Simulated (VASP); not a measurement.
# Zr2B (R3m) in VASP: a series of runs, part 2 of 2

VASP 6.6.1. The steps go on from the part before.

## Step 4: Single point, PBE

This run uses another cell than the first one, of 18.38 Å³/atom, 1.515 times its volume.

Input file INCAR:

```
PREC = Accurate ; ENCUT = 520
EDIFF = 1E-6 ; ISMEAR = 0
SIGMA = 0.1 ; LREAL = F
LASPH = T ; NELM = 100
ALGO = Normal ; ISIF = 2
LWAVE = F ; LCHARG = F
GGA = PE ; NBANDS = 20
```

Input file KPOINTS:

```
regular mesh
0
Gamma
  9 9 9
```

Input file POSCAR:

```
Zr2B
1.0
    1.7144463061      0.9898360363      5.4140386341
   -1.7144463061      0.9898360363      5.4140386341
    0.0000000000     -1.9796720727      5.4140386341
Zr B
2 1
Direct
    0.7538471172      0.7538471172      0.7538471172
    0.5794131375      0.5794131375      0.5794131375
    0.0000397453      0.0000397453      0.0000397453
```

Potentials or basis: VASP PAW PBE potentials, release 64 (Zr_sv, B).

On the command line:

```bash
$ cat potpaw_PBE.64/Zr_sv/POTCAR potpaw_PBE.64/B/POTCAR > POTCAR
$ mpirun -np 1 vasp_std > vasp.out
```

OUTCAR:

```text
PREC = Accurate
   ENCUT = 520
   EDIFF = 1E-6
   ISMEAR = 0
   LREAL = F
   LASPH = T
   NELM = 100
   ISIF = 2
   GGA = PE

 ion  position               nearest neighbor table
   1  0.754  0.754  0.754-   3 2.43   3 2.43   3 2.43   2 2.83   2 3.25   2 3.25   2 3.25
   2  0.579  0.579  0.579-   3 2.44   3 2.44   3 2.44   1 2.83   1 3.25   1 3.25   1 3.25
   3  0.000  0.000  0.000-   1 2.43   1 2.43   1 2.43   2 2.44   2 2.44   2 2.44

  LATTYP: Found a trigonal (rhomboedric) cell.
 ALAT       =     5.7646262539
 COS(alpha) =     0.8230968927

  Lattice vectors:

 A1 = (   1.7144463061,   0.9898360363,   5.4140386341)
 A2 = (  -1.7144463061,   0.9898360363,   5.4140386341)
 A3 = (   0.0000000000,  -1.9796720727,   5.4140386341)

Analysis of symmetry for initial positions (statically):
=====================================================================
 Subroutine PRICEL returns:
 Original cell was already a primitive cell.

 Routine SETGRP: Setting up the symmetry group for a
 trigonal (rhombohedral) supercell.

 Subroutine GETGRP returns: Found  6 space group operations
 (whereof  6 operations were pure point group operations)
 out of a pool of 12 trial point group operations.

The static configuration has the point symmetry C_3v.

Analysis of symmetry for dynamics (positions and initial velocities):
=====================================================================
 Subroutine PRICEL returns:
 Original cell was already a primitive cell.

 Routine SETGRP: Setting up the symmetry group for a
 trigonal (rhombohedral) supercell.

 Subroutine GETGRP returns: Found  6 space group operations
 (whereof  6 operations were pure point group operations)
 out of a pool of 12 trial point group operations.

The dynamic configuration has the point symmetry C_3v.

 Subroutine INISYM returns: Found  6 space group operations
 (whereof  6 operations are pure point group operations),
 and found     1 'primitive' translations

----------------------------------------------------------------------------------------

                                     Primitive cell

  volume of cell :      55.1264

  direct lattice vectors                    reciprocal lattice vectors
     1.714446306  0.989836036  5.414038634     0.291639346  0.168378055  0.061568333
    -1.714446306  0.989836036  5.414038634    -0.291639346  0.168378055  0.061568333
     0.000000000 -1.979672073  5.414038634     0.000000000 -0.336756110  0.061568333

  length of vectors
     5.764626254  5.764626254  5.764626254     0.342338045  0.342338045  0.342338045

  position of ions in fractional coordinates (direct lattice)
     0.753847117  0.753847117  0.753847117
     0.579413137  0.579413137  0.579413137
     0.000039745  0.000039745  0.000039745

  ion indices of the primitive-cell ions
   primitive index   ion index
                 1           1
                 2           2
                 3           3

----------------------------------------------------------------------------------------

 KPOINTS: regular mesh

Automatic generation of k-mesh.
 Grid dimensions read from file:
 generate k-points for:    9    9    9

 Generating k-lattice:

  Cartesian coordinates                     Fractional coordinates (reciprocal lattice)
     0.032404372  0.018708673  0.006840926     0.111111111  0.000000000  0.000000000
    -0.032404372  0.018708673  0.006840926     0.000000000  0.111111111  0.000000000
     0.000000000 -0.037417346  0.006840926     0.000000000  0.000000000  0.111111111

  Length of vectors
     0.038037561  0.038037561  0.038037561

  Shift w.r.t. Gamma in fractional coordinates (k-lattice)
     0.000000000  0.000000000  0.000000000

 Subroutine IBZKPT returns following result:
 ===========================================

 Found     85 irreducible k-points:

 Following reciprocal coordinates:
            Coordinates               Weight
  0.000000  0.000000  0.000000      1.000000
  0.111111  0.000000  0.000000      6.000000
  0.222222  0.000000  0.000000      6.000000
  0.333333  0.000000  0.000000      6.000000
  0.444444  0.000000  0.000000      6.000000
  0.111111  0.111111  0.000000      6.000000
[... 16 lines left out ...]
 -0.333333  0.333333  0.000000      6.000000
  0.444444  0.444444  0.000000      6.000000
 [... further k-points ...]
   k-points           NKPTS =     85   k-points in BZ     NKDIM =     85   number of bands    NBANDS=     20
   number of dos      NEDOS =    301   number of ions     NIONS =      3
   total plane-waves  NPLWV = 110592
   dimension x,y,z NGX =    48 NGY =   48 NGZ =   48
   dimension x,y,z NGXF=    96 NGYF=   96 NGZF=   96
   ions per type =               2   1
   NGX,Y,Z   is equivalent  to a cutoff of  13.84, 13.84, 13.84 a.u.
   NGXF,Y,Z  is equivalent  to a cutoff of  27.69, 27.69, 27.69 a.u.
 SYSTEM =  unknown system
   PREC   = accura    normal or accurate (medium, high low for compatibility)
   ISTART =      0    job   : 0-new  1-cont  2-samecut
   ICHARG =      2    charge: 1-file 2-atom 10-const
   ISPIN  =      1    spin polarized calculation?
   LNONCOLLINEAR =      F non collinear calculations
   LSORBIT =      F    spin-orbit coupling
   LASPH  =      T    aspherical Exc in radial PAW
   ENCUT  =  520.0 eV  38.22 Ry    6.18 a.u.  10.72 10.72 10.72*2*pi/ulx,y,z
   NELM   =    100;   NELMIN=  2; NELMDL= -5     # of ELM steps
   EDIFF  = 0.1E-05   stopping-criterion for ELM
   LREAL  =      F    real-space projection
   EDIFFG = 0.1E-04   stopping-criterion for IOM
   NSW    =      0    number of steps for IOM
   IBRION =     -1    ionic relax: 0-MD 1-quasi-New 2-CG
   NFREE  =      0    steps in history (QN), initial steepest desc. (CG)
   ISIF   =      2    stress and relaxation
   ISYM   =      2    0-nonsym 1-usesym 2-fastsym
   POTIM  = 0.5000    time-step for ionic-motion
   TEBEG  =    0.0;   TEEND  =   0.0 temperature during run
   PSTRESS=    0.0 pullay stress
   NELECT =      27.0000    total number of electrons
   NUPDOWN=      -1.0000    fix difference up-down
   EMIN   =  10.00;   EMAX   =-10.00  energy-range for DOS
   EFERMI =   0.00;   METHOD = LEGACY
   ISMEAR =     0;   SIGMA  =   0.10  broadening in eV -4-tet -1-fermi 0-gaus
   EFERMI_NEDOS =   21; number of points for ismear=-14 and -15
   IALGO  =     38    algorithm
   IMIX   =      4    mixing-type and parameters
     AMIX     =   0.40;   BMIX     =  1.00
     AMIX_MAG =   1.60;   BMIX_MAG =  1.00
  volume/ion in A,a.u.               =      18.38       124.00
  Fermi-wavevector in a.u.,A,eV,Ry     =   1.290455  2.438606 22.657427  1.665274
  Thomas-Fermi vector in A             =   2.422285
   LORBIT       =      0    0 simple, 1 ext, 2 COOP (PROOUT), +10 PAW based schemes
   GGA     = PE    functional components
   LHFCALC =     F    Hartree Fock is set to
   AEXX    =    0.0000 exact exchange contribution
   IVDW    =     0    specifies the selected vdW correction
   LEPSILON=     F    determine dielectric tensor
   LRPA    =     F    only Hartree local field effects (RPA)
 non-spin polarized calculation
 Gauss-broadening in eV      SIGMA  =   0.10
  energy-cutoff  :      520.00
  volume of cell :       55.13
 maximum number of plane-waves:      1505
 NGX is ok and might be reduce to    48
   NGX = 21   NGY = 21   NGZ = 21

 number of electron      27.0000000 magnetization

 Free energy of the ion-electron system (eV)
  ---------------------------------------------------
  ext. energy  EPLUGINS =         0.00000000
  ---------------------------------------------------
  free energy    TOTEN  =       -23.61531064 eV

  energy without entropy =      -23.60043570  energy(sigma->0) =      -23.60787317

 E-fermi :   7.9629     XC(G=0): -11.0224

 val. band max:        7.9622919694   @ k =   0.0000   0.0000   0.0000
 cond. band min:       7.9721648885   @ k =   0.2222   0.0000   0.0000
 fundamental gap:      0.0098729191
 Fermi energy:         7.9629252102

 k-point     1 :       0.0000    0.0000    0.0000
  band No.  band energies     occupation
      1     -40.5288      2.00000
      2     -40.3361      2.00000
      3     -19.1102      2.00000
      4     -18.3554      2.00000
      5     -18.3554      2.00000
      6     -18.2278      2.00000
[... 12 lines left out ...]
     19      11.3510      0.00000
[... 513 lines left out ...]
      4     -18.7586      2.00000
      5     -18.5868      2.00000
      6     -18.5058      2.00000
[... 12 lines left out ...]
     19      12.5108      0.00000
     20      12.8436      0.00000

 [... further k-points ...]

------------------------ aborting loop because EDIFF is reached ----------------------------------------

  FORCE on cell =-STRESS in cart. coord.  units (eV):
  Direction    XX          YY          ZZ          XY          YZ          ZX
  --------------------------------------------------------------------------------------
  -------------------------------------------------------------------------------------
  Total        0.0072240      0.0072240      0.0573591      0.0000000     -0.0000000      0.0000000
  in kB        0.2099565      0.2099565      1.6670669      0.0000000     -0.0000000      0.0000000
  external PRESSURE =       0.6956600 kB  Pullay stress =       0.0000000 kB

 VOLUME and BASIS-vectors are now :
 -----------------------------------------------------------------------------
  energy-cutoff  :      520.00
  volume of cell :       55.13
      direct lattice vectors                 reciprocal lattice vectors
     1.714446306  0.989836036  5.414038634     0.291639346  0.168378055  0.061568333
    -1.714446306  0.989836036  5.414038634    -0.291639346  0.168378055  0.061568333
     0.000000000 -1.979672073  5.414038634     0.000000000 -0.336756110  0.061568333

 POSITION                                       TOTAL-FORCE (eV/Angst)
 -----------------------------------------------------------------------------------
      0.00000     -0.00000     12.24407         0.000000     -0.000000      0.014527
      0.00000     -0.00000      9.41090         0.000000     -0.000000      0.003458
      0.00000     -0.00000      0.00065         0.000000      0.000000     -0.017985
 -----------------------------------------------------------------------------------
    total drift:                               -0.000000      0.000000     -0.000119

  FREE ENERGIE OF THE ION-ELECTRON SYSTEM (eV)
  ---------------------------------------------------
  free  energy   TOTEN  =       -23.6153106419 eV

  energy  without entropy=      -23.6004357039  energy(sigma->0) =      -23.60787317
```

stdout:

```text
POSCAR found type information on POSCAR ZrB
 POSCAR found :  2 types and       3 ions
 scaLAPACK will be used
 LDA part: xc-table for (Slater+PW92), standard interpolation
 POSCAR, INCAR and KPOINTS ok, starting setup
 FFT: planning ... GRIDC
 FFT: planning ... GRID_SOFT
 FFT: planning ... GRID
 WAVECAR not read
 entering main loop
```

Wall time 3 min (1 thread of Intel Xeon Platinum 8488C (Sapphire Rapids), shared host); peak memory 0.35 GiB.

Results:

```yaml
Free_energy: -23.6153 eV
Pressure: 0.1 GPa
Largest_force: 0.018 eV/Å
Band_gap_on_the_k_mesh: none (metal or under the smearing width)
```

Forces in eV/Å, atoms in the order of the input:
```
Zr   0.000  0.000  0.015
Zr   0.000  0.000  0.003
B    0.000  0.000 -0.018
```

Stress tensor (GPa, compression positive):
```
0.02 0.00 0.00
0.00 0.02 0.00
0.00 0.00 0.17
```

## Step 5: Overview

| cell | k mesh | gap on the mesh (eV) | pressure (GPa) | largest force (eV/Å) |
| --- | --- | --- | --- | --- |
| R3m, 12.13 Å³/atom | 9 × 9 × 9 | none | 102.0 | 5.28 |
| R3m, 18.38 Å³/atom | 15 × 15 × 15 | none | 0.1 | 0.01 |
| R3m, 18.38 Å³/atom | 9 × 9 × 9 | none | 0.1 | 0.02 |

Alike in all rows: task single point; level PBE; potentials or basis VASP PAW PBE potentials, release 64 (Zr_sv, B); no spin polarisation; cutoff (eV) 520; smearing gaussian 0.1 eV.

Every run on the cell as given and a fine mesh finds a metal.

Caveats: the pressure on the cell as given is tens of GPa (some runs); forces of over 1 eV/Å show positions far from the minimum, so gaps and moduli don't describe the material at rest (some runs).

Total energies depend on the potentials used, so only differences within one code and one set of settings carry meaning.
